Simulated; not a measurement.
BaGe: from a trial structure to a relaxed crystal

Level of theory: DFT PBE, scalar-relativistic, plane waves, PAW. Cutoff 420 eV, Γ-centred k mesh, Gaussian smearing, no spin polarisation in the final step.

A relaxed cell is given with its space group left out.

```yaml
crystal:
  lattice:
    - [0.00000, 3.71903, 3.71903]
    - [3.71903, 0.00000, 3.71903]
    - [3.71903, 3.71903, 0.00000]
  atoms:
    - { symbol: Ba, position: [0.00000, 0.00000, 0.00000] }
    - { symbol: Ge, position: [0.75000, 0.75000, 0.75000] }
```

Formation energies are uncorrected and refer to the elements' standard structures at the same level.

Task: What space group does it have?

Result: F-43m (No. 216). Conventional cell: a = 7.438 Å. Ba is coordinated by 4 Ge at 3.22 Å; Ge has 4 Ba at 3.22 Å.

Task: How far does it lie from the elements in energy?

Result: 0.36 eV/atom.

Task: Is it a metal?

Result: Yes, bands cross the Fermi level on the 14×14×14 mesh.

The final run used a 14×14×14 mesh on its 2-atom cell and 0.10 eV smearing. The k mesh leaves about 4 meV/atom of noise in metals. The cell came from a trial start, so BaGe may not exist in this structure.

Cost: 3 runs of about 1.6 core-minutes in all, on Arm Neoverse V1 (shared hosts).